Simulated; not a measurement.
These are results of DFT PBE, scalar-relativistic, plane waves, PAW, not measurements. Each cell gets a short relaxation within its symmetry: 420 eV, a coarse mesh through Γ, smearing of 0.2 eV, at most 16 steps to 0.08 eV/Å and 0.8 GPa. No spin polarisation. Energies are free energies per atom, good to about 0.1 eV/atom between metallic cells, end volumes are rough, and groups of ends are read at 0.1 Å.

These relaxed cells of Hf5Ge3 both derive from the bcc lattice, more or less distorted, and differ in how Hf and Ge are arranged on its sites.

Cell 1.

```
Hf Ge
1.0
    -3.38137    3.38137    3.38137
     3.38137   -3.38137    3.38137
     3.38137    3.38137   -3.38137
Hf Ge
5 3
Direct
  0.00000 0.00000 0.00000
  0.00000 0.00000 0.50000
  0.00000 0.50000 0.00000
  0.50000 0.00000 0.00000
  0.50000 0.50000 0.50000
  0.00000 0.50000 0.50000
  0.50000 0.50000 0.00000
  0.50000 0.00000 0.50000
```

Cell 2.

```
Hf Ge
1.0
     3.55893    0.00000    0.00000
     0.00000    3.55893    0.00000
     0.00000    0.00000   12.28923
Hf Ge
5 3
Cartesian
  0.0000 0.0000 2.9168
  0.0000 0.0000 9.3725
  0.0000 0.0000 0.0000
  1.7795 1.7795 4.6534
  1.7795 1.7795 7.6358
  1.7795 1.7795 1.6014
  1.7795 1.7795 10.6878
  0.0000 0.0000 6.1446
```

Problem. Which of the two orders is favoured, and by what margin per atom?

Solution. Cell 2 (P4/mmm) is lower; cell 1 (Im-3m) lies about 0.13 eV/atom higher. Cell 2, 19.5 Å³/atom: around Hf on a site of symmetry 4mm lie 4 Ge at 2.84 Å, 5 Hf at 2.92–3.06 Å, 1 Ge at 3.23 Å and 4 Hf at 3.56 Å; around Hf on a site of symmetry 4/mmm lie 2 Hf at 2.92 Å, 8 Ge at 2.98 Å and 4 Hf at 3.56 Å; Hf on a second site of symmetry 4mm is surrounded by 5 Ge at 2.93–3.05 Å, 5 Hf at 2.98–3.06 Å and 4 Hf at 3.56 Å; around Ge on a site of symmetry 4mm lie 9 Hf at 2.84–3.05 Å, 1 Ge at 3.20 Å and 4 Ge at 3.56 Å; 1 more site not described. Cell 1, 19.3 Å³/atom: Hf on a site of symmetry m-3m has 8 Hf at 2.93 Å and 6 Ge at 3.38 Å; Hf on a site of symmetry -3m has 2 Hf at 2.93 Å, 6 Ge at 2.93 Å and 6 Hf at 3.38 Å; Ge has 8 Hf at 2.93 Å, 2 Hf at 3.38 Å and 4 Ge at 3.38 Å. Another cell of the search lies lower still, by about 0.25 eV/atom.

Spin–orbit coupling, which can matter for Hf, is left out. Cells relaxed within their symmetry can be saddle points. Other orderings may lie lower.

Of two of the runs behind this (PBE cell relaxation; inputs of 8 atoms), the shorter took 17 s of wall time and the longer 34 s, on one thread of AMD EPYC 9R45 (Zen 5). Launch command: `dft run input.yaml --threads 1 --pin off --max-ram 2560MiB --backend cpu --events-out ev --progress --plain --runs-dir out`. The hosts were shared with other jobs. The program was a development build.
